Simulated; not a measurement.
The calculation used DFT PBE, scalar-relativistic, plane waves, PAW. All cells share a 420 eV cutoff and Γ-centred k meshes spaced at most about 0.3 Å⁻¹ (about 0.25 or finer for metals, 2π included). No spin polarisation.

These are static total energies at zero pressure.

Question: Order these relaxed structures of Zr2TiN3 by energy, lowest first, with the energy over the lowest of them.
A.

Space group P6_3/mmc (No. 194). a = 3.115 Å, b = 3.115 Å, c = 16.144 Å, α = 90.00°, β = 90.00°, γ = 120.00°
| atom | site | symmetry | x | y | z |
| --- | --- | --- | --- | --- | --- |
| Zr | 4f | 3m. | 0.3333 | 0.6667 | 0.9138 |
| Ti | 2c | -6m2 | 0.3333 | 0.6667 | 0.2500 |
| N | 4e | 3m. | 0.0000 | 0.0000 | 0.8280 |
| N | 2a | -3m. | 0.0000 | 0.0000 | 0.5000 |

B.

Space group P-3m1 (No. 164). a = 3.178 Å, b = 3.178 Å, c = 7.748 Å, α = 90.00°, β = 90.00°, γ = 120.00°
```tsv
atom	site	symmetry	x	y	z
Zr	2d	3m.	0.6667	0.3333	0.8251
Ti	1b	-3m.	0.0000	0.0000	0.5000
N	2d	3m.	0.3333	0.6667	0.6528
N	1a	-3m.	0.0000	0.0000	0.0000
```

Answer: B (0 meV/atom), A (81 meV/atom). Counting N atoms around Ti and Zr (those within 1.25 times the shortest such distance or 1.15 times the sum of covalent radii): B has Zr 6, Ti 6; A has Zr 6, Ti 6. Both come from invented guesses. Shaken at random and relaxed again, B came back.

Cells without such a test can be saddle points. Some candidate types were left out of the draw beforehand, so a known form may be missing.
